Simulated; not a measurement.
**LaIr2Si2 (ThCr2Si2 type): zero-pressure volume and bulk modulus with PBEsol**

An exercise on one series of results from a longer session: the logs are not shown, and one member is left open.

Program: an electronic-structure code. Level of theory: DFT PBEsol, scalar-relativistic, plane waves, PAW. These are calculated values, not measurements.

1 further run of the same task is left out (set aside as unsound or not needed).

**Starting point**

It takes space group I4/mmm (No. 139, tetragonal). The conventional cell has a = 4.101 Å, b = 4.101 Å, c = 10.211 Å, α = 90.00°, β = 90.00°, γ = 90.00°. Around La (site symmetry 4/mmm) lie 8 Si at 3.17 Å and 8 Ir at 3.27 Å. Ir (site symmetry -4m2) is surrounded by 4 Si at 2.41 Å. Around Si (site symmetry 4mm) lie 4 Ir at 2.41 Å and 1 Si at 2.56 Å and 4 La at 3.17 Å.

Structure file:

```cif
data_structure
_symmetry_space_group_name_H-M 'P 1'
_symmetry_Int_Tables_number 1
_cell_length_a 5.8716
_cell_length_b 5.8716
_cell_length_c 5.8716
_cell_angle_alpha 139.116
_cell_angle_beta 139.116
_cell_angle_gamma 59.198
_cell_volume 85.88
loop_
_atom_site_label
_atom_site_type_symbol
_atom_site_fract_x
_atom_site_fract_y
_atom_site_fract_z
_atom_site_occupancy
La1 La 0.00000 0.00000 0.00000 1
Ir1 Ir 0.75000 0.25000 0.50000 1
Ir2 Ir 0.25000 0.75000 0.50000 1
Si1 Si 0.37457 0.37457 0.00000 1
Si2 Si 0.62543 0.62543 0.00000 1
```

An earlier run on this cell at PBE gave 5.60 GPa at 17.176 Å³/atom (8×8×8 mesh), a metal on this mesh. The cell is compressed at this level.

Set-up of the first run:

input.yaml

```yaml
crystal:
  lattice:
    - [-2.0507222175, 2.0507222175, 5.1054145711]
    - [2.0507222175, -2.0507222175, 5.1054145711]
    - [2.0507222175, 2.0507222175, -5.1054145711]
  atoms:
    - { symbol: La, position: [0.0, 0.0, 0.0] }
    - { symbol: Ir, position: [0.75, 0.25, 0.5] }
    - { symbol: Ir, position: [0.25, 0.75, 0.5] }
    - { symbol: Si, position: [0.3745697775, 0.3745697775, 0.0] }
    - { symbol: Si, position: [0.6254302225, 0.6254302225, 0.0] }
basis:
  ecutwfc: 420
  ecutrho_ratio: 4
kpoints:
  mp_grid: { grid: [8, 8, 8] }
hamiltonian:
  xc: pbesol
scf:
  occupations: { method: gaussian, width: 0.05 }
output:
  forces: true
  stress: true
  eigenvalues: true
relax:
  f_tol: 0.02
  max_steps: 40
  cell: { stress_tol: 0.2, fix: [volume] }
```

Launch:

```bash
$ dft run input.yaml --threads 8 --pin off --max-ram 12288MiB --backend cpu --events-out ev --progress --plain --runs-dir out
```

Among the steps run: At the given cell; Stepping to 17.252 Å³/atom; Volume × 0.98 of the new zero; Volume × 1.02 of the new zero; Volume × 0.96 of the new zero; Volume × 1.04 of the new zero.

One table of the session follows, with a row left open; its other results are not shown here.

It belongs to the step «Energy and pressure against volume». 

| volume (Å³/atom) | energy (meV/atom) | pressure (GPa) |
| --- | --- | --- |
| 16.562 | 14.75 | 7.22 |
| 16.907 | ? | ? |
| 17.252 | 0.00 | -0.06 |
| 17.597 | 3.36 | -2.99 |
| 17.942 | 12.61 | -5.55 |

Q: Estimate the row for volume (Å³/atom) = 16.907 from the others.

Worked estimate for «energy (meV/atom)». A straight line through the neighbours (16.562, 14.75) and (17.252, 0.00) gives 14.75 + (0.00 − 14.75) × (16.907 − 16.562) / (17.252 − 16.562) = 7.38; a parabola fitted to 3 rows on both sides gives 3.80.

**Answer.** energy (meV/atom): 3.45; pressure (GPa): 3.34. In «energy (meV/atom)» the line misses by +3.93 and the parabola by +0.35.

Wall-clock times with 5 atoms in the input, where recorded: PBEsol fixed-volume relaxation (6 runs), 6.2 to 7.8 s each; PBE fixed-volume relaxation, 9.2 s. They ran on 8 threads of Arm Neoverse V1. Each time covers all that its run computed. The hosts were shared, and the program was a development build.
